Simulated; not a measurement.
A crystal relaxed with r2SCAN in a PAW code has space group Cmmm (No. 65) and a = 7.461 Å, b = 10.650 Å, c = 3.786 Å.

```
atom  site       x       y       z
  Xx    4e  0.2500  0.2500  0.0000
   F    8q  0.2351  0.8794  0.5000
  Xx    2c  0.5000  0.0000  0.5000
   F    4i  0.5000  0.6163  0.0000
   F    4i  0.5000  0.8747  0.0000
  Mg    2d  0.0000  0.0000  0.5000
```

The r2SCAN gap is indirect, 7.47 eV (T to Γ), below the direct gap of 7.48 eV at Γ. Least and direct gap differ so little that the kind isn't settled. With HSE06 the gap is 8.88 eV and direct, at Γ. The PBE gap is indirect, 6.76 eV (T to Γ), below the direct gap of 6.78 eV at Γ. Least and direct gap differ so little that the kind isn't settled. Meshes: r2SCAN 4×4×6, HSE06 2×2×4, PBE 4×4×6. r2SCAN's ε∞ is 2.2 along all three axes, to this precision.

Question: Which element is Xx?
A. Ca
B. Be
C. Sr
D. Ba

Answer: A. Xx is Ca: a 12-atom cell of Ca₃MgF₈ built on the fluorite structure (relaxed group Cmmm). Around Ca lie 8 F at 2.29–2.35 Å; around F lie 1 Mg at 2.17 Å and 3 Ca at 2.34–2.36 Å; around Ca lie 8 F at 2.32–2.36 Å; around F lie 2 Mg at 2.26 Å and 2 Ca at 2.35 Å; around F lie 4 Ca at 2.29–2.32 Å; around Mg lie 8 F at 2.17–2.26 Å.

These are computed values for a spin-unpolarised cell that may be hypothetical; none is a measurement.

The meshes of the hybrids are coarse, so their gaps aren't converged to the digits shown.

For a response run the program warns that the ground state's bands aren't all converged, so ε∞ carries an extra error.

Timing: 7 timed runs behind this (inputs of 12 atoms) needed 9.7 to 66 s of wall time each (median 22 s), on one NVIDIA H100 GPU, with 2 threads of AMD EPYC 7R13 (Zen 3). For example: r2SCAN single point, 9.7 s; r2SCAN relaxation, 15 s; PBE band structure, 18 s; PBE relaxation, 22 s; HSE06 single point, 37 s. The times give a sense of scale, and aren't a controlled comparison. The hosts were shared with other jobs. The program was a development build.
